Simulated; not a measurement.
What a trial cell of Cr2Te relaxes into

Theory: DFT PBE, scalar-relativistic, plane waves, PAW.

Cr2Te was placed on the AlB2 structure type (P6/mmm, No. 191), with Te in place of Al, Cr in place of B, at a guessed volume.

Input of the last, converged step (default PAW datasets):

```yaml
crystal:
  lattice:
    - [4.0121912197, 0.0, 0.0]
    - [-2.0060956098, 3.4746595211, 0.0]
    - [0.0, 0.0, 3.464105798]
  atoms:
    - { symbol: Cr, position: [0.3333333333, 0.6666666667, 0.5] }
    - { symbol: Cr, position: [0.6666666667, 0.3333333333, 0.5] }
    - { symbol: Te, position: [0.0, 0.0, 0.0] }
basis:
  ecutwfc: 420
kpoints:
  mp_grid: { grid: [12, 12, 14] }
hamiltonian:
  xc: pbe
scf:
  occupations: { method: gaussian, width: 0.1 }
output:
  forces: true
  stress: true
  eigenvalues: true
relax:
  adjacent_minimum: "off"
  f_tol: 0.01
  max_steps: 80
  cell: { stress_tol: 0.05 }
```

Launched as:

```bash
dft run input.yaml --threads 1 --pin off --max-ram 2560MiB --backend cpu --events-out ev --progress --plain --runs-dir out
```

The run took 47 s on 1 thread of Intel(R) Xeon(R) Platinum 8375C CPU @ 2.90GHz (Ice Lake), with other jobs on the host, peak memory 0.48 GiB.

The program printed at the end:

```
SCF converged after 7 iterations
Free energy (F): -13733.337365 eV
Harris-Foulkes:  -13733.337365 eV  (|F-HF|=1.82e-12)
Internal energy: -13733.321542 eV  (E = F + TS)
E sigma→0 (E₀):  -13733.329453 eV
Entropy (-TS):   -0.015823 eV (-5.274 meV/atom)
Fermi energy:    16.761301 eV
--- Per-component energies (eV) ---
  E_band       = -503.417891
  E_kinetic    = 874.771097
  E_local      = -3611.176192  (includes V_loc(G=0)·N_el)
  E_nonlocal   = -145.468184
  E_hartree    = 1854.943492
  E_xc         = -404.104018
  E_vxc        = -461.289269  (∫ρ·V_xc dr)
  E_paw        = -7059.071151  (= ΣΔE_a)
  E_vpaw       = -870.142845  (= ΣTr[D̂ρ^β])
  E_aug_tail   = 0.000517  (compensation charges beyond the density's cutoff)
  E_ewald      = -5243.217102
  E_smearing   = -0.015823  (= −TS)
  E_closure    = 0.000000  (closes the sum)
  Σ components = -13733.337365   (vs F -13733.337365, Δ=0.00e0)
--- Forces (eV/Å), atoms counted from 1 ---
  atom   1  Cr     0.00000000     0.00000000     0.00000000
  atom   2  Cr     0.00000000     0.00000000     0.00000000
  atom   3  Te     0.00000000     0.00000000     0.00000000
  max |Σ_I F_I| component: 9.25e-17 eV/Å
--- Stress (GPa, compression-positive) ---
        0.002837       0.000000       0.000000
        0.000000       0.002837       0.000000
        0.000000       0.000000      -0.003647
  P = ⅓ Tr σ = 0.0007 GPa (0.007 kbar)
--- Relaxed structure (4 steps of the walk, 3 accepted, 1 SCFs on fresh bases) ---
  F+E_penalty+E_count = -13733.33736479 eV   max|allowed force component| = 1.419e-16 eV/Å   (the final SCF, on the basis selected at the relaxed cell)
  cell:  # Å, volume = 48.2395 Å³
    - [4.017228, 0.000000, 0.0]
    - [-2.008614, 3.479022, 0.0]
    - [0.0, 0.0, 3.451587]
  atoms:
    - { symbol: Cr, position: [0.333333, 0.666667, 0.5] }
    - { symbol: Cr, position: [0.666667, 0.333333, 0.5] }
    - { symbol: Te, position: [0.000000, 0.000000, 0.0] }
```

Absolute energies hang on the potentials; compare differences alone.

The result has space group P6/mmm (No. 191). Cr is coordinated by 3 Cr at 2.32 Å; Te has 12 Cr at 2.89 Å.

Against the elements it lies at 0.71 eV/atom. Energies over the elements count from the elements' standard structures at the same level, with no empirical corrections.

The k mesh leaves about 4 meV/atom of noise in metals. Spin–orbit coupling is left out.

Symmetry constrained the relaxation, so the result can be a saddle point.